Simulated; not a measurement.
Theory: DFT PBE, scalar-relativistic, plane waves, PAW. All cells share a 420 eV cutoff and Γ-centred k meshes spaced about 0.3 Å⁻¹ or finer (0.25 for metals, 2π included). No spin polarisation.

Structures of Cd₃Te₅, relaxed with PBE:

A.

```cif
data_structure
_symmetry_space_group_name_H-M 'Pm-3m'
_symmetry_Int_Tables_number 221
_cell_length_a 6.2022
_cell_length_b 6.2022
_cell_length_c 6.2022
_cell_angle_alpha 90.000
_cell_angle_beta 90.000
_cell_angle_gamma 90.000
_cell_volume 238.58
loop_
_atom_site_label
_atom_site_type_symbol
_atom_site_symmetry_multiplicity
_atom_site_Wyckoff_symbol
_atom_site_fract_x
_atom_site_fract_y
_atom_site_fract_z
_atom_site_occupancy
Cd1 Cd 3 d 0.50000 0.00000 0.00000 1
Te1 Te 3 c 0.00000 0.50000 0.50000 1
Te2 Te 1 a 0.00000 0.00000 0.00000 1
Te3 Te 1 b 0.50000 0.50000 0.50000 1
```

B.

```cif
data_structure
_symmetry_space_group_name_H-M 'P-4m2'
_symmetry_Int_Tables_number 115
_cell_length_a 4.5170
_cell_length_b 4.5170
_cell_length_c 14.9898
_cell_angle_alpha 90.000
_cell_angle_beta 90.000
_cell_angle_gamma 90.000
_cell_volume 305.85
loop_
_atom_site_label
_atom_site_type_symbol
_atom_site_symmetry_multiplicity
_atom_site_Wyckoff_symbol
_atom_site_fract_x
_atom_site_fract_y
_atom_site_fract_z
_atom_site_occupancy
Cd1 Cd 2 f 0.50000 0.50000 0.23105 1
Cd2 Cd 1 a 0.00000 0.00000 0.00000 1
Te1 Te 2 g 0.50000 0.00000 0.34928 1
Te2 Te 2 g 0.00000 0.50000 0.11555 1
Te3 Te 1 d 0.00000 0.00000 0.50000 1
```

With PBE the energies per atom relative to A are: B +60 meV.

Problem. Does r2SCAN, as single points on these cells at 500 eV, keep the order?

Solution. The order stays A < B.

```
cell  group  coarse PBE screen (meV/atom, to 10)  PBE, fine mesh (meV/atom)  r2SCAN at the PBE cell (meV/atom)  r2SCAN pressure (GPa)  gap PBE (eV)  gap r2SCAN (eV)
   A  Pm-3m                                    0                          0                                  0                   -1.0          0.00             0.00
   B  P-4m2                                  -40                         60                                 89                   -0.9          0.00             0.00
```

Energies count from A, gaps are read on the mesh, and pressure is positive in compression.

Spin–orbit coupling, which can matter for Te, is left out. With atoms moved at random, A came back. B had no clear such test and can be a saddle point.

Wall times, where recorded: PBE cell relaxation (2 runs, 8 atoms), 66 s to 2.2 min each on 1 to 4 threads; r2SCAN single point (2 runs, 8 atoms), 50 s to 3 min each on one thread; PBE phonon run, 7.6 min on 3 threads. They ran on Arm Neoverse V2. Launch command of the longest: `dft run input.yaml --threads 3 --pin off --max-ram 7680MiB --backend cpu --events-out ev --progress --plain --runs-dir out`. The times give a sense of scale, and aren't a controlled comparison. The hosts were shared, so the times are rough. The program was a development build.
